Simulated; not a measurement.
This guess for B5C is about to be relaxed.

```
B C
1.0
     3.23489    0.00000    0.00000
     0.00000    3.23489    0.00000
     0.00000    0.00000    5.22930
B C
5 1
Cartesian
  0.0000 1.6174 1.6649
  1.6174 0.0000 1.6649
  0.0000 1.6174 3.5644
  1.6174 0.0000 3.5644
  0.0000 0.0000 2.6146
  1.6174 1.6174 2.6146
```

These are results of an electronic-structure code, DFT PBE, scalar-relativistic, plane waves, PAW, not measurements. Cutoff 420 eV, Gaussian smearing, Γ-centred meshes. Cell and atoms relax first on a coarse mesh and then on a finer one. In between, the cell is made exact in the group found at 0.06 Å. In metals the finer mesh still leaves noise of several meV/atom or more. The steps can't lower the symmetry of their start. No spin polarisation in the relaxation; trial moments died out in a coarse test.

A guess keeps its type if space group and coordination stay and the shape of the cell changes little (axis ratios within about 15 %, angles within 6°); the volume may change.

Question: Does this structure survive the relaxation?

Answer: It doesn't keep its type. The symmetry stays P4/mmm (No. 123). The volume per atom shrinks by 23.8 %, from 9.1 to 6.9 Å³. The shortest distance goes from 1.88 Å (B–C and B–B) to 1.69 Å (B–B). The ratio c/a of the conventional cell changes by a factor of 0.60. Counting neighbours within 15 % of an atom's shortest distance, the start has B 5/8, C 8 and the end B 2/8, C 8. In detail, at the end B on a site of symmetry 2mm is surrounded by 2 B at 1.69–1.70 Å, 2 B at 1.95 Å and 2 C at 1.95 Å; B on a site of symmetry 4/mmm is surrounded by 8 B at 1.95 Å; C has 8 B at 1.95 Å.

Space group P4/mmm (No. 123). a = 3.508 Å, b = 3.508 Å, c = 3.387 Å, α = 90.00°, β = 90.00°, γ = 90.00°
```tsv
atom	site	symmetry	x	y	z
B	4i	2mm.	0.0000	0.5000	0.2511
B	1b	4/mmm	0.0000	0.0000	0.5000
C	1d	4/mmm	0.5000	0.5000	0.5000
```

Energies over the elements count from the elements' standard structures at the same level, with no fitted energy shifts.

Question: At what energy does it end?

Answer: +1.26 eV/atom. The separate elements lie lower, so it is unstable against them.

The last run used a 12×12×12 mesh for its 6-atom cell and Gaussian smearing of 0.10 eV. The reference form of C is held partly by dispersion forces, which this level lacks. Symmetry constrained the relaxation, so the result can be a saddle point. Another cell of B5C relaxed alike, in Immm, lies 0.77 eV/atom lower, so this cell isn't the stable form at this level.

In counts of neighbours, a slash parts the counts of unlike sites.

Wall times with 6 atoms in the input, where recorded: PBE single point (3 runs), 3.1 to 12 s each; PBE cell relaxation (4 runs), 11 s to 3.1 min each. They ran on one thread of Intel Xeon at 2.5 GHz (Skylake/Cascade Lake). Launch command: `dft run input.yaml --threads 1 --pin off --max-ram 2560MiB --backend cpu --events-out ev --progress --plain --runs-dir out`. This isn't a like-for-like benchmark. The hosts were shared, so the times are rough. The program was a development build.
